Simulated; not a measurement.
# Screening candidate structures of Cd₃In₃O₂

All numbers below come from DFT PBE, scalar-relativistic, plane waves, PAW. Each cell gets a short relaxation within its symmetry: 420 eV, a coarse mesh through Γ, smearing of 0.2 eV, at most 16 steps to 0.08 eV/Å and 0.8 GPa. No spin polarisation. Energies are free energies per atom, good to about 0.1 eV/atom between metallic cells, end volumes are rough, and groups of ends are read at 0.1 Å.

The candidates are structure types from databases with the species swapped, cells proposed by chemical analogy and random cells on Wyckoff sites, with guessed sizes.

```csv
#,made from,sites,V start (Å³/atom)
1,random sites (P4mm),"Cd 1a, 1a, 1a; In 2c, 1b; O 2c",23.4
2,Nb3V3Ir2 cell (R32),Cd 9e; In 9d; O 6c,21.9
3,random sites (R-3m),"Cd 9e; In 9d; O 3a, 3b",21.6
4,Ti3In3Rh2 cell (P-62m),Cd 3f; In 3g; O 2c,20.1
5,random sites (P6/mmm),"Cd 2d, 1a; In 3f; O 2c",22.1
6,Y2In3Sn3 cell (Pmmm),"Cd 2t, 1g; In 1e, 1d, 1b; O 2q",20.7
7,proposed by analogy (P-4m2),"Cd 2g, 1c; In 2g, 1d; O 1a, 1b",19.8
8,proposed by analogy (P4/mmm),"Cd 2g, 1a; In 2h, 1d; O 2g",19.8
9,random sites (R3m),"Cd 9b; In 9b; O 3a, 3a",22.2
10,random sites (I4/mmm),"Cd 4c, 2b; In 4e, 2a; O 4d",24.3
11,random sites (P-6m2),"Cd 1d, 1a, 1f; In 2i, 1b; O 2g",21.9
12,random sites (Pm-3m),"Cd 3d; In 3c; O 1b, 1a",22.6
13,random sites (I4/mmm),"Cd 4d, 2b; In 4e, 2a; O 4c",20.3
14,Nb3Al2Mo3 cell (R32),Cd 9d; In 9e; O 6c,20.6
15,La2Tl3Pb3 cell (Pmmm),"Cd 1g, 1b, 1d; In 2t, 1e; O 2q",19.5
16,random sites (R-3m),"Cd 9e; In 6c, 3b; O 6c",22.6
17,Zr2Pd3Rh3 cell (Pmmm),"Cd 1e, 1d, 1b; In 2t, 1g; O 2q",22.5
18,random sites (P-62m),"Cd 3f; In 3g; O 1a, 1b",24.8
19,Zr2Zn3Ga3 cell (Pmmm),"Cd 1b, 1g, 1e; In 2t, 1d; O 2q",20.5
20,random sites (Pm-3m),"Cd 3c; In 3d; O 1b, 1a",23.9
21,random sites (P4/mmm),"Cd 2h, 1a; In 2g, 1d; O 2f",20.7
22,proposed by analogy (P-3m1),"Cd 1a, 2d; In 2d, 1b; O 2d",19.8
23,random sites (R32),"Cd 9e; In 9d; O 3b, 3a",22.8
24,random sites (I4/mmm),"Cd 2a, 4c; In 2b, 4e; O 4d",24.1
25,proposed by analogy (P-3m1),"Cd 2d, 1b; In 1a, 2d; O 2d",19.8
26,random sites (P6/mmm),"Cd 3f; In 2e, 1b; O 2c",22.8
27,random sites (I-4m2),"Cd 4f, 2a; In 2b, 2c, 2d; O 4e",25.3
28,random sites (P4mm),"Cd 2c, 1a; In 2c, 1b; O 1a, 1a",22.5
29,random sites (P6/mmm),"Cd 2c, 1a; In 3g; O 2e",23.0
```

Problem. Rank the ends, and say which starts fall together.

Solution. The lowest end has space group P-3m1 (No. 164) and 20.5 Å³/atom; only candidate 25 reaches it. The lowest start before relaxing, candidate 25, is that one.

```
 #  E start (eV/atom)  E end (eV/atom)  end group  V end (Å³/atom)       finished  same end as
25               0.02             0.00      P-3m1             20.5            yes            -
22               0.17             0.12      P-3m1             20.4            yes            -
 7               0.38             0.18      P-4m2             22.5            yes            -
18               0.64             0.25      P-62m             22.3            yes            -
 1               2.43             0.26       P4mm             26.6            yes            -
 8               0.35             0.26     P4/mmm             20.2            yes            -
21               1.57             0.33     P4/mmm             21.3            yes            -
 2               0.74             0.37        R32             20.6  stopped early            -
28               0.79             0.37       P4mm             22.6  stopped early            -
23               3.71             0.43        R32             20.9  stopped early            -
 4               0.50             0.45      P-62m             19.6            yes            -
11               3.30             0.45      P-6m2             25.1            yes            -
17               0.70             0.49       Pmmm             22.0            yes            -
19               0.66             0.50       Pmmm             21.8            yes           17
15               0.66             0.50       Pmmm             21.8            yes           17
27               0.58             0.51     I4/mmm             23.2            yes            -
 6               0.67             0.53       Pmmm             20.9            yes            -
 9               8.47             0.54        R3m             24.2  stopped early            -
10               0.83             0.59     I4/mmm             21.4            yes            -
24               0.93             0.59     I4/mmm             21.4            yes           10
26               4.33             0.61     P6/mmm             48.8            yes            -
 3               0.66             0.64       R-3m             20.8            yes            -
29               2.88             0.64     P6/mmm             23.6            yes            -
16               0.72             0.64       R-3m             23.3            yes            -
13               0.80             0.67     I4/mmm             21.6            yes            -
20               0.72             0.71      Pm-3m             22.3            yes            -
12               0.71             0.71      Pm-3m             21.8            yes           20
 5               1.36             0.71     P6/mmm             36.5            yes            -
14               0.72             0.72        R32             20.6            yes            -
```

Energies count from the lowest end; groups are read at 0.1 Å. Cells stopped early, at the step cap or the time limit, are upper bounds. Ends are matched loosely, so a merged end can be a slightly distorted copy, and ends listed apart can be strained forms of one structure.

The runs shown took about 25 CPU minutes on Intel(R) Xeon(R) 6975P-C (Granite Rapids), a shared host. Some candidate types were left out of the draw beforehand, so a known form may be missing.
